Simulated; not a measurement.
Theory: DFT PBE, scalar-relativistic, plane waves, PAW. Several structures of As₂Pb were relaxed, and the powder pattern of one of them was computed from 10° to 70° in 2θ (λ = 1.5406 Å; lines under 1 % are left out).

Cu Kα1 powder pattern (kinematic, no thermal factors).
```json
{"2θ (°)": "16.88", "relative intensity": "5"}
{"2θ (°)": "24.88", "relative intensity": "100"}
{"2θ (°)": "25.43", "relative intensity": "1"}
{"2θ (°)": "28.97", "relative intensity": "2"}
{"2θ (°)": "33.29", "relative intensity": "30"}
{"2θ (°)": "34.13", "relative intensity": "34"}
{"2θ (°)": "34.40", "relative intensity": "33"}
{"2θ (°)": "34.81", "relative intensity": "87"}
{"2θ (°)": "37.55", "relative intensity": "49"}
{"2θ (°)": "41.78", "relative intensity": "6"}
{"2θ (°)": "42.35", "relative intensity": "9"}
{"2θ (°)": "47.79", "relative intensity": "34"}
{"2θ (°)": "48.42", "relative intensity": "14"}
{"2θ (°)": "49.55", "relative intensity": "8"}
{"2θ (°)": "51.04", "relative intensity": "2"}
{"2θ (°)": "52.23", "relative intensity": "2"}
{"2θ (°)": "54.62", "relative intensity": "25"}
{"2θ (°)": "55.48", "relative intensity": "5"}
{"2θ (°)": "60.03", "relative intensity": "27"}
{"2θ (°)": "60.47", "relative intensity": "36"}
{"2θ (°)": "61.80", "relative intensity": "1"}
{"2θ (°)": "63.36", "relative intensity": "19"}
{"2θ (°)": "65.32", "relative intensity": "3"}
{"2θ (°)": "67.02", "relative intensity": "15"}
{"2θ (°)": "69.90", "relative intensity": "11"}
```

**Question.** Which structure gives it?
A.

```cif
data_structure
_symmetry_space_group_name_H-M 'P6/mmm'
_symmetry_Int_Tables_number 191
_cell_length_a 4.6649
_cell_length_b 4.6649
_cell_length_c 3.9957
_cell_angle_alpha 90.000
_cell_angle_beta 90.000
_cell_angle_gamma 120.000
_cell_volume 75.30
loop_
_atom_site_label
_atom_site_type_symbol
_atom_site_symmetry_multiplicity
_atom_site_Wyckoff_symbol
_atom_site_fract_x
_atom_site_fract_y
_atom_site_fract_z
_atom_site_occupancy
As1 As 2 d 0.33333 0.66667 0.50000 1
Pb1 Pb 1 a 0.00000 0.00000 0.00000 1
```

B.

```cif
data_structure
_symmetry_space_group_name_H-M 'P4/nmm:1'
_symmetry_Int_Tables_number 129
_cell_length_a 3.8031
_cell_length_b 3.8031
_cell_length_c 10.4990
_cell_angle_alpha 90.000
_cell_angle_beta 90.000
_cell_angle_gamma 90.000
_cell_volume 151.86
loop_
_atom_site_label
_atom_site_type_symbol
_atom_site_symmetry_multiplicity
_atom_site_Wyckoff_symbol
_atom_site_fract_x
_atom_site_fract_y
_atom_site_fract_z
_atom_site_occupancy
As1 As 2 a 0.00000 0.00000 0.00000 1
As2 As 2 c 0.50000 0.00000 0.54321 1
Pb1 Pb 2 c 0.50000 0.00000 0.25441 1
```

C.

```cif
data_structure
_symmetry_space_group_name_H-M 'P4/mmm'
_symmetry_Int_Tables_number 123
_cell_length_a 3.9027
_cell_length_b 3.9027
_cell_length_c 5.5029
_cell_angle_alpha 90.000
_cell_angle_beta 90.000
_cell_angle_gamma 90.000
_cell_volume 83.82
loop_
_atom_site_label
_atom_site_type_symbol
_atom_site_symmetry_multiplicity
_atom_site_Wyckoff_symbol
_atom_site_fract_x
_atom_site_fract_y
_atom_site_fract_z
_atom_site_occupancy
As1 As 2 h 0.50000 0.50000 0.70822 1
Pb1 Pb 1 a 0.00000 0.00000 0.00000 1
```

**Answer.** B. Its strongest line, at 2θ = 24.88°, has d = λ/(2 sin θ) = 3.576 Å and is the (1 0 1) reflection of the conventional P4/nmm cell with a = 3.803 Å, c = 10.499 Å. The others have their strongest lines at 31.5° (A); 28.0° (C).

The cells needn't be stable.
